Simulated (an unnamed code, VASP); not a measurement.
# MoS2: VASP beside the unnamed code

Wanted: the spread between two codes on one cell, functional and k mesh. The structure shown is the end of the unnamed-code relaxation below.

Method: plane waves, with VASP 6.6.1 beside it; PBE with D3(BJ), in the unnamed code.

## (1) The starting structure

The cell holds 15 atoms: 5 Mo and 10 S. Cell: a = 3.150 Å, b = 3.150 Å, c = 42.778 Å, α = 90.0°, β = 90.0°, γ = 120.0°. Vacuum lies along c.

As a file:

```cif
data_structure
_symmetry_space_group_name_H-M 'P 1'
_symmetry_Int_Tables_number 1
_cell_length_a 3.1500
_cell_length_b 3.1500
_cell_length_c 42.7783
_cell_angle_alpha 90.000
_cell_angle_beta 90.000
_cell_angle_gamma 120.000
_cell_volume 367.61
loop_
_atom_site_label
_atom_site_type_symbol
_atom_site_fract_x
_atom_site_fract_y
_atom_site_fract_z
_atom_site_occupancy
Mo1 Mo 0.66667 0.33333 0.21719 1
Mo2 Mo 0.33333 0.66667 0.35862 1
Mo3 Mo 0.66667 0.33333 0.50000 1
Mo4 Mo 0.33333 0.66667 0.64138 1
Mo5 Mo 0.66667 0.33333 0.78281 1
S6 S 0.33333 0.66667 0.18053 1
S7 S 0.33333 0.66667 0.25381 1
S8 S 0.33333 0.66667 0.46340 1
S9 S 0.66667 0.33333 0.32202 1
S10 S 0.33333 0.66667 0.53660 1
S11 S 0.66667 0.33333 0.39522 1
S12 S 0.33333 0.66667 0.74619 1
S13 S 0.66667 0.33333 0.60478 1
S14 S 0.33333 0.66667 0.81947 1
S15 S 0.66667 0.33333 0.67798 1
```

## (2) the unnamed code: relaxation, PBE with D3(BJ)

The unnamed code runs on its PAW soft_1 files.

This run makes the geometry at which the two programs are then compared.

The input, input.yaml:

```yaml
crystal:
  lattice:
    - [3.169, 0.0, 0.0]
    - [-1.5845, 2.7444345, 0.0]
    - [0.0, 0.0, 42.778296]
  atoms:
    - { symbol: Mo, position: [0.66666667, 0.33333333, 0.21190998] }
    - { symbol: Mo, position: [0.33333333, 0.66666667, 0.35595499] }
    - { symbol: Mo, position: [0.66666667, 0.33333333, 0.5] }
    - { symbol: Mo, position: [0.33333333, 0.66666667, 0.64404501] }
    - { symbol: Mo, position: [0.66666667, 0.33333333, 0.78809002] }
    - { symbol: S, position: [0.33333333, 0.66666667, 0.17532255] }
    - { symbol: S, position: [0.33333333, 0.66666667, 0.24849742] }
    - { symbol: S, position: [0.33333333, 0.66666667, 0.46341257] }
    - { symbol: S, position: [0.66666667, 0.33333333, 0.31936756] }
    - { symbol: S, position: [0.33333333, 0.66666667, 0.53658743] }
    - { symbol: S, position: [0.66666667, 0.33333333, 0.39254242] }
    - { symbol: S, position: [0.33333333, 0.66666667, 0.75150258] }
    - { symbol: S, position: [0.66666667, 0.33333333, 0.60745758] }
    - { symbol: S, position: [0.33333333, 0.66666667, 0.82467745] }
    - { symbol: S, position: [0.66666667, 0.33333333, 0.68063244] }
kpoints:
  mp_grid: { grid: [12, 12, 1] }
scf:
  occupations: { method: fermi_dirac, width: 0.02 }
hamiltonian:
  xc: pbe
  pseudopotentials: { kind: paw, paw: { folder: soft_1 } }
  dispersion: d3bj
basis:
  ecutwfc: 600
output:
  forces: true
  stress: true
relax:
  f_tol: 0.005
  max_steps: 70
  cell: { stress_tol: 0.02, p_target: 0, fix: [c, alpha, beta, gamma] }
```

Launch:

```sh
$ dft run input.yaml --threads 4 --pin off --max-ram 10240MiB --backend cpu --events-out ev --progress --plain --runs-dir out
```

Numbers of over 12 decimals in the logs are rounded to 6 here.

What it wrote:

```text
Warning: crystal.symmetry: narrowed to the stabiliser of the fixed cell quantities (relax.cell.fix) — unitary ops 12 → 4. The narrowing is safe, since a smaller group never makes results wrong: the run goes on under it, on as many k-points as the starting group would need, or more. Excluded: 8 operations that would move a fixed cell quantity at a test strain (relax.cell.fix fixes c, alpha, beta, gamma). The cell can leave their symmetry as it relaxes.
Engine: dft, aarch64-unknown-linux-gnu
Pseudopotentials: kind: paw
Pseudopotential: Mo, paw, valence charge 14, recommended cutoff 420 eV (normal), soft_1/Mo.paw
Pseudopotential: S, paw, valence charge 6, recommended cutoff 420 eV (normal), soft_1/S.paw
Functional definition: PBE
  parameter kappa = 0.804
  parameter beta = 0.066725
  exchange = pbe_x(kappa = kappa, mu = beta*pi^2/3)
  correlation = pbe_c(beta = beta)
Crystal: 15 atoms, lattice volume = 372.048 Å³
Basis set: ecut = 600 eV, 12459 PW (Γ), exchange–correlation on 54×54×720 points (8 copies of the dense FFT grid, shifted against one another)
Bands: 80, of which v1, the nominal top of the filled ones, is band 65 counted from 1 (64 counted from 0)
Symmetry: 4 space group operations
k-points: 43 of 144 (time reversal used)
Non-local potential: Mo, projectors of the file, l = 0: 3, l = 1: 2, l = 2: 2, l = 3: 1
Non-local potential: S, projectors of the file, l = 0: 2, l = 1: 2, l = 2: 1
PAW form: soft (Blöchl's): semilocal exchange-correlation on the pseudo side does not see the compensation charge
PAW one-centre angular grid: Mo, 590 points (default); XC on 64 Gauss nodes
PAW one-centre angular grid: S, 110 points (default); XC on 64 Gauss nodes
Initial density: superposition of atomic densities (neutral atoms: chi_scale 0, normalization atom)
Initial wavefunctions: pseudopotential atomic-orbital guess
Functional: x = pbe(κ = 0.804, μ = 0.219515), c = pbe(β = 0.066725)
SCF iter   1: F=—  HF=-33827.369111 eV  |F-HF|=—  |Δ(HF+E_count)|=         —  Δρ=7.53e-2  dr2=3.28e1  ethr=3.10e-3  ⟨swp⟩=8.7  Hψ=17861  notcnv=0
preconditioner: auto → Resta (q_TF=auto, 2.290 Å⁻¹)  ε∞=5.5  [insulator: Δε(μ)=0.886 eV  Ē_g=8.622 eV  σ=0.020 eV  W_gap=1.00  n_scr=36 (ndim 8)  ℏωp=18.3 eV  f_vac=0.276  D(μ)=0.00/eV (n_scr^D=0)  ε∞_Penn≈5.5  vacuum switching on, ρ_ref=5.4e-3 e/Å³]
SCF iter   2: F=—  HF=-33821.248279 eV  |F-HF|=—  |Δ(HF+E_count)|=    6.12e0  Δρ=2.87e-2  dr2=7.93e0  ethr=3.10e-3  ⟨swp⟩=4.0  Hψ=8189  notcnv=0  defer=285
SCF iter   3: F=—  HF=-33820.297850 eV  |F-HF|=—  |Δ(HF+E_count)|=   9.50e-1  Δρ=1.57e-2  dr2=9.09e-1  ethr=3.10e-3  ⟨swp⟩=3.4  Hψ=5661  notcnv=0  defer=339
SCF iter   4: F=—  HF=-33820.105089 eV  |F-HF|=—  |Δ(HF+E_count)|=   1.93e-1  Δρ=3.31e-3  dr2=9.04e-2  ethr=6.99e-4  ⟨swp⟩=2.7  Hψ=5915  notcnv=0  defer=339
SCF iter   5: F=—  HF=-33820.099466 eV  |F-HF|=—  |Δ(HF+E_count)|=   5.62e-3  Δρ=1.33e-3  dr2=1.12e-2  ethr=6.95e-5  ⟨swp⟩=3.3  Hψ=6264  notcnv=0  defer=339
SCF iter   6: F=—  HF=-33820.098918 eV  |F-HF|=—  |Δ(HF+E_count)|=   5.48e-4  Δρ=3.66e-4  dr2=1.37e-3  ethr=8.63e-6  ⟨swp⟩=2.8  Hψ=5195  notcnv=0  defer=339
SCF iter   7: F=—  HF=-33820.099041 eV  |F-HF|=—  |Δ(HF+E_count)|=   1.23e-4  Δρ=3.55e-4  dr2=1.07e-3  ethr=1.05e-6  ⟨swp⟩=2.7  Hψ=6261  notcnv=0  defer=339
SCF iter   8: F=—  HF=-33820.098939 eV  |F-HF|=—  |Δ(HF+E_count)|=   1.02e-4  Δρ=1.50e-4  dr2=1.66e-4  ethr=8.24e-7  ⟨swp⟩=2.0  Hψ=3967  notcnv=0  defer=339
SCF iter   9: F=—  HF=-33820.098921 eV  |F-HF|=—  |Δ(HF+E_count)|=   1.83e-5  Δρ=2.29e-5  dr2=4.99e-6  ethr=1.27e-7  ⟨swp⟩=2.4  Hψ=5388  notcnv=0  defer=339
SCF iter  10: F=—  HF=-33820.099004 eV  |F-HF|=—  |Δ(HF+E_count)|=   8.34e-5  Δρ=9.86e-6  dr2=1.62e-6  ethr=3.83e-9  ⟨swp⟩=2.3  Hψ=5283  notcnv=0  defer=339
SCF iter  11: F=-33820.099004 eV  HF=-33820.099004 eV  |F-HF|=2.22e-8  |Δ(HF+E_count)|=   1.29e-7  Δρ=2.49e-6  dr2=5.68e-8  ethr=7.69e-11  ⟨swp⟩=4.6  Hψ=15418  notcnv=0
SCF 1 converged in 11 iterations: F = -33820.099004 eV  dr2 = 5.68e-8
  greatest PAW one-centre occupation: 0.999 electrons in one spin orbital (limit 2), on the Mo atom at site 4 (counted from 0), in its partial waves of l = 0
relax step   1: F+E_penalty+E_count = -33820.09900426 eV  Δ(F+E_penalty+E_count) = +0.000e0 eV  max|allowed force component| = 6.574e-2 eV/Å  Δτ_max = 0.0000 Å  P = -1.257 GPa  Ω = 372.048 Å³  fix = [c, alpha, beta, gamma]  reactions: c -0.988 GPa; gamma +0.000 GPa/rad  (11 SCF iters, dr2 threshold 1.00e-7 eV, accepted)
[...]
relax step   7: F+E_penalty+E_count = -33820.13075434 eV  Δ(F+E_penalty+E_count) = -5.086e-4 eV  max|allowed force component| = 1.388e-2 eV/Å  Δτ_max = 0.0390 Å  P = +0.052 GPa  Ω = 367.552 Å³  energy of the carried Pulay correction = +4.752e-5 eV  fix = [c, alpha, beta, gamma]  reactions: c +0.055 GPa; gamma +0.000 GPa/rad  (10 SCF iters, dr2 threshold 1.25e-8 eV, accepted)
[...]
relax step   8: F+E_penalty+E_count = -33820.13079297 eV  Δ(F+E_penalty+E_count) = -3.863e-5 eV  max|allowed force component| = 2.353e-3 eV/Å  Δτ_max = 0.0048 Å  P = +0.001 GPa  Ω = 367.610 Å³  energy of the carried Pulay correction = +4.690e-5 eV  fix = [c, alpha, beta, gamma]  reactions: c -0.013 GPa; gamma +0.000 GPa/rad  (8 SCF iters, dr2 threshold 1.20e-8 eV, accepted)
[...]
relax step   9: F+E_penalty+E_count = -33820.13074626 eV  Δ(F+E_penalty+E_count) = +4.671e-5 eV  max|allowed force component| = 2.343e-3 eV/Å  Δτ_max = 0.0000 Å  P = +0.001 GPa  Ω = 367.610 Å³  fix = [c, alpha, beta, gamma]  reactions: c -0.013 GPa; gamma +0.000 GPa/rad  stress off target by 8.70e-3 GPa on what of the cell is left free  SCF on the basis re-selected at this cell (its energy is not comparable with the rows above)  (7 SCF iters)
basis re-selected at this cell: Δ(F+E_penalty+E_count) = +4.671e-5 eV, ΔP = +0.000 GPa vs the last step (what re-selecting the basis moved, of the pressure what is left beyond the Pulay correction that the steps carried, after the strain that the cell walked since its last selection, with what the two solves' SCF thresholds leave and, on support functions, any second-order correction that the steps lacked; it is no m [...]
SCF converged after 7 iterations
Free energy (F): -33820.130746 eV
Harris-Foulkes:  -33820.130746 eV  (|F-HF|=1.16e-10)
Internal energy: -33820.130746 eV  (E = F + TS)
E sigma→0 (E₀):  -33820.130746 eV
Fermi energy:    6.949438 eV
--- Per-component energies (eV) ---
  E_band       = -1353.128805
  E_kinetic    = 3176.096351
  E_local      = -124257.891447  (includes V_loc(G=0)·N_el)
  E_nonlocal   = 1084.635194
  E_hartree    = 60734.158571
  E_xc         = -1774.220431
  E_vxc        = -1931.419908  (∫ρ·V_xc dr)
  E_paw        = -22143.257692  (= ΣΔE_a)
  E_vpaw       = -892.866275  (= ΣTr[D̂ρ^β])
  E_aug_tail   = 0.000056  (compensation charges beyond the density's cutoff)
  E_ewald      = 49366.539238
  E_disp       = -6.190587  (pairwise vdW)
  E_smearing   = -0.000000  (= −TS)
  E_closure    = -0.000000  (closes the sum)
  Σ components = -33820.130746   (vs F -33820.130746, Δ=0.00e0)
--- Forces (eV/Å), atoms counted from 1 ---
  atom   1  Mo     0.00000002    -0.00000001    -0.00064269
  atom   2  Mo    -0.00000001     0.00000001     0.00084146
  atom   3  Mo    -0.00000001     0.00000000    -0.00000000
  atom   4  Mo    -0.00000001     0.00000001    -0.00084146
  atom   5  Mo     0.00000002    -0.00000001     0.00064269
  atom   6  S     -0.00000003     0.00000002    -0.00067955
  atom   7  S      0.00000002    -0.00000001    -0.00056528
  atom   8  S     -0.00000000     0.00000000     0.00147166
  atom   9  S     -0.00000003     0.00000002     0.00234279
  atom  10  S     -0.00000000     0.00000000    -0.00147166
  atom  11  S      0.00000004    -0.00000002    -0.00071703
  atom  12  S      0.00000002    -0.00000001     0.00056528
  atom  13  S      0.00000004    -0.00000002     0.00071703
  atom  14  S     -0.00000003     0.00000002     0.00067955
  atom  15  S     -0.00000003     0.00000002    -0.00234279
  max |Σ_I F_I| component: 2.89e-9 eV/Å
--- Stress (GPa, compression-positive) ---
        0.008701      -0.000000      -0.000000
       -0.000000       0.008701       0.000000
       -0.000000       0.000000      -0.013165
  P = ⅓ Tr σ = 0.0014 GPa (0.014 kbar)
--- Relaxed structure (8 steps of the walk, 6 accepted, 1 SCFs on fresh bases) ---
  F+E_penalty+E_count = -33820.13074626 eV   max|allowed force component| = 2.343e-3 eV/Å   (the final SCF, on the basis selected at the relaxed cell)
  cell:  # Å, volume = 367.6097 Å³
    - [3.150043, 6.214066732562829e-19, 0]
    - [-1.575021, 2.728017, 0]
    - [0, 0, 42.778296]
  atoms:
    - { symbol: Mo, position: [0.666667, 0.333333, 0.217189] }
    - { symbol: Mo, position: [0.333333, 0.666667, 0.358617] }
    - { symbol: Mo, position: [0.666667, 0.333333, 0.500000] }
    - { symbol: Mo, position: [0.333333, 0.666667, 0.641383] }
    - { symbol: Mo, position: [0.666667, 0.333333, 0.782811] }
    - { symbol: S, position: [0.333333, 0.666667, 0.180533] }
    - { symbol: S, position: [0.333333, 0.666667, 0.253807] }
    - { symbol: S, position: [0.333333, 0.666667, 0.463399] }
    - { symbol: S, position: [0.666667, 0.333333, 0.322016] }
    - { symbol: S, position: [0.333333, 0.666667, 0.536601] }
    - { symbol: S, position: [0.666667, 0.333333, 0.395218] }
    - { symbol: S, position: [0.333333, 0.666667, 0.746193] }
    - { symbol: S, position: [0.666667, 0.333333, 0.604782] }
    - { symbol: S, position: [0.333333, 0.666667, 0.819467] }
    - { symbol: S, position: [0.666667, 0.333333, 0.677984] }
```

Together with a second run for the bands and any earlier pass of the relaxation (not shown), it took 19 min on 4 threads of Arm Neoverse N1, shared host.

Reading the cycles: dr2 is the Hartree energy of the density residual (eV), the measure of convergence; HF is the Harris–Foulkes estimate of the energy, which meets the free energy F at convergence.

[end of part 1 of 2]

[Lines on the potential files, build, host, timing and source positions are cut from VASP's logs without a mark.]

[Logs are printed without paths, hosts, clocks, repeated set-up lines and the standing remarks that a program may print on its own settings, such as how far it seeks lower states.]

[Hosts, paths, dates, database ids (printed as entryN), source tags and the programs' standing remarks are cut or masked in the printed files.]

[VASP runs that did not converge can be left out without a line of their own.]
